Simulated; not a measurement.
The calculation used DFT PBE, scalar-relativistic, plane waves, PAW. All cells share a 420 eV cutoff and Γ-centred k meshes spaced at most about 0.3 Å⁻¹ (about 0.25 or finer for metals, 2π included). No spin polarisation in the final relaxations.

These are static total energies at zero pressure. All come from trial cells, and lower structures may exist.

Question: Order these relaxed structures of PtSeS3 by energy, lowest first, with the energy over the lowest of them.
A.

```
CELL_PARAMETERS angstrom
3.88946 0.00000 0.00000
0.00000 3.88946 0.00000
0.00000 0.00000 7.88833
ATOMIC_POSITIONS crystal
Pt 0.50000 0.50000 0.69246
Se 0.00000 0.00000 0.02296
S 0.00000 0.50000 0.53116
S 0.50000 0.50000 0.99486
S 0.50000 0.00000 0.53116
```

B.

```
CELL_PARAMETERS angstrom
2.19420 -4.79317 0.00000
2.19420 4.79317 0.00000
0.00000 0.00000 5.71966
ATOMIC_POSITIONS crystal
Pt 0.50000 0.50000 0.50000
Se 0.00000 0.00000 0.00000
S 0.00000 0.00000 0.50000
S 0.50000 0.00000 0.00000
S 0.00000 0.50000 0.00000
```

C.

```
CELL_PARAMETERS angstrom
3.02563 1.74685 3.24690
-3.02563 1.74685 3.24690
0.00000 -3.49370 3.24690
ATOMIC_POSITIONS crystal
Pt 0.00000 0.00000 0.00000
Se 0.50000 0.50000 0.50000
S 0.50000 0.10519 0.89481
S 0.10519 0.89481 0.50000
S 0.89481 0.50000 0.10519
```

D.

```
CELL_PARAMETERS angstrom
4.65180 0.00000 0.00000
0.00000 4.65180 0.00000
0.00000 0.00000 5.05374
ATOMIC_POSITIONS crystal
Pt 0.00000 0.00000 0.00184
Se 0.50000 0.50000 0.69941
S 0.50000 0.00000 0.88625
S 0.00000 0.50000 0.88625
S 0.00000 0.00000 0.47024
```

Answer: D (0 meV/atom), C (86 meV/atom), A (141 meV/atom), B (333 meV/atom). Forms: D P4mm; C R32; A P4mm; B Cmmm. Counting S or Se atoms around Pt (for each partner element, those within 1.25 times its shortest distance or 1.15 times the sum of covalent radii, where it is the nearest in units of that sum or under 1.3): D has Pt 6; C has Pt 6; A has Pt 5; B has Pt 2. B holds S–S chains (shortest 2.19 Å) (bonds between like non-metal atoms; other contacts aren't counted). Even the lowest lies +0.27 eV/atom against the elements.

Weakly bound directions are ill-defined at this level, which has no dispersion term (P4mm at 23.9 Å³/atom, Cmmm), and this can change margins and order among such cells. Spin–orbit coupling, which can matter for Pt, is left out. Cells relaxed within their symmetry can be saddle points. Some candidate types were left out of the draw beforehand, so a known form may be missing.

Run times: 4 of the runs behind this (PBE cell relaxation; inputs of 5 atoms) needed 3.2 to 4.6 min of wall time each, on one thread of Arm Neoverse V1. Launch command: `dft run input.yaml --threads 1 --pin off --max-ram 2560MiB --backend cpu --events-out ev --progress --plain --runs-dir out`. The hosts were shared, and the program was a development build.
